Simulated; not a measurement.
Computed with an electronic-structure code, DFT PBE, scalar-relativistic, plane waves, PAW. All cells share a 420 eV cutoff and Γ-centred k meshes spaced about 0.3 Å⁻¹ or finer (0.25 for metals, 2π included). No spin polarisation.

Relaxed structures of ScAl2N3, with energies over the first row. Coordination counts N atoms around Al and Sc (those within 1.25 times the shortest such distance or 1.15 times the sum of covalent radii, 1.27 where that leaves under three; a plus sign parts nearer from farther groups).

```
#    form                           sites  V (Å³/atom)  coordination  ΔE (meV/atom)
1  Cmc2_1          Sc 4a; Al 8b; N 8b, 4a         11.7    Sc 4, Al 4              0
2    Immm          Sc 2a; Al 4i; N 4j, 2d          9.6    Sc 6, Al 6            112
3    P3m1  Sc 1a; Al 1c, 1a; N 1c, 1a, 1b         11.5  Sc 3+3, Al 4            122
```

A further structure, relaxed alike:

```
CELL_PARAMETERS angstrom
2.99656 0.00000 0.00000
-1.49828 2.59510 0.00000
0.00000 0.00000 7.30745
ATOMIC_POSITIONS crystal
Sc 0.00000 0.00000 0.00000
Al 0.66667 0.33333 0.66047
Al 0.33333 0.66667 0.33953
N 0.33333 0.66667 0.81603
N 0.66667 0.33333 0.18397
N 0.00000 0.00000 0.50000
```

**Question.** Place it among the others.

**Answer.** It falls between rows 1 and 2, 88 meV/atom above row 1, with space group P-3m1 (No. 164) and 9.5 Å³/atom. Counting N atoms around Al and Sc, this cell has Sc 6, Al 6 and row 1 has Sc 4, Al 4. Sc is surrounded by 6 N at 2.19 Å, 6 Sc at 3.00 Å and 6 Al at 3.02 Å; Al has 6 N at 2.07–2.09 Å, 9 Al at 2.91–3.00 Å and 3 Sc at 3.02 Å; N on a site of symmetry 3m is surrounded by 3 Al at 2.07 Å and 3 Sc at 2.19 Å; around N on a site of symmetry -3m lie 6 Al at 2.09 Å.

With atoms moved at random, row 1 and the further cell came back. Row 2 and row 3 had no clear such test and can be saddle points.

Wall-clock times, where recorded: PBE cell relaxation (4 runs, 6 to 12 atoms), 15 to 66 s each on one thread; PBE phonon run, 11 min on 3 threads. They ran on Intel Xeon 6975P-C (Granite Rapids). Launch command of the longest: `dft run input.yaml --threads 3 --pin off --max-ram 7680MiB --backend cpu --events-out ev --progress --plain --runs-dir out`. The times give a sense of scale, and aren't a controlled comparison. The hosts were shared with other jobs. The program was a development build.
